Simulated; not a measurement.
Cu Kα1 powder pattern (kinematic, no thermal factors).
```tsv
2θ (°)	relative intensity
18.26	1
23.02	100
23.83	2
24.43	56
26.11	69
29.54	3
33.82	38
38.70	6
40.45	89
44.03	83
47.05	14
47.82	53
48.78	12
49.74	2
51.60	1
53.71	10
57.22	2
61.32	30
62.15	2
63.74	11
65.17	10
68.84	18
69.34	9
72.07	1
72.39	2
73.56	15
75.91	2
76.06	32
76.81	1
78.79	1
78.84	12
83.00	11
83.41	2
85.18	1
87.47	9
89.75	2
```

The pattern is computed from a structure relaxed with DFT PBE, scalar-relativistic, plane waves, PAW. No spin polarisation. Its elements are Cd, Se, Te.

Q: Give the structure.

A: Cd₄TeSe₃.
Space group P3m1 (No. 156). a = 4.457 Å, b = 4.457 Å, c = 14.564 Å, α = 90.00°, β = 90.00°, γ = 120.00°
| atom | site | symmetry | x | y | z |
| --- | --- | --- | --- | --- | --- |
| Cd | 1b | 3m. | 0.3333 | 0.6667 | 0.0061 |
| Cd | 1b | 3m. | 0.3333 | 0.6667 | 0.4910 |
| Cd | 1c | 3m. | 0.6667 | 0.3333 | 0.2483 |
| Cd | 1c | 3m. | 0.6667 | 0.3333 | 0.7645 |
| Te | 1b | 3m. | 0.3333 | 0.6667 | 0.6877 |
| Se | 1b | 3m. | 0.3333 | 0.6667 | 0.1908 |
| Se | 1c | 3m. | 0.6667 | 0.3333 | 0.4331 |
| Se | 1c | 3m. | 0.6667 | 0.3333 | 0.9485 |

A pattern alone doesn't exclude other cells with like lines; this is the one computed.

The cell was found from a structure generator's guess, not taken from experiment.

Wall time of the runs with 8 atoms in the input, where recorded: PBE cell relaxation, 38 s; PBE single point, 83 s. They ran on 4 threads of Intel Xeon 6975P-C (Granite Rapids). The times give a sense of scale, and aren't a controlled comparison. The hosts were shared, so the times are rough. The program was a development build.
